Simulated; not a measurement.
## Na, simple cubic: geometry optimisation

These are results of an electronic-structure code, DFT, RPBE, plane waves (420 eV) with PAW, scalar-relativistic, not measurements. (PAW data from PBE, frozen cores regenerated.)

k-point mesh 9×9×9, Fermi-Dirac smearing 0.1 eV, no spin polarisation. Cell and atoms relax.

Starting structure:

```cif
data_structure
_symmetry_space_group_name_H-M 'P 1'
_symmetry_Int_Tables_number 1
_cell_length_a 3.4405
_cell_length_b 3.4405
_cell_length_c 3.4405
_cell_angle_alpha 90.000
_cell_angle_beta 90.000
_cell_angle_gamma 90.000
_cell_volume 40.73
loop_
_atom_site_label
_atom_site_type_symbol
_atom_site_fract_x
_atom_site_fract_y
_atom_site_fract_z
_atom_site_occupancy
Na1 Na 0.00000 0.00000 0.00000 1
```

Problem. The pressure at the start is 0.3 GPa. By how much does the volume change?

Solution. From 40.73 to 42.47 Å³ per atom, 4.3 %. The final cell has a = 3.489 Å.

Problem. How much energy does the relaxation gain?

Solution. 1.4 meV per atom.

Path of the relaxation (the plane waves are chosen anew near the end, which can shift the energy a little):

| step | E − E(final) (meV/atom) | V (Å³/atom) | P (GPa) | max force (eV/Å) |
| --- | --- | --- | --- | --- |
| 0 | 1.42 | 40.726 | 0.26 | 0.000 |
| 1 | 0.97 | 41.032 | 0.21 | 0.000 |
| 2 | 0.02 | 42.471 | 0.01 | 0.000 |
| 3 | 0.00 | 42.471 | 0.01 | 0.000 |

Cost: the RPBE relaxation behind this took 1.3 s of wall time on 2 threads (processor not recorded). The program was a development build.
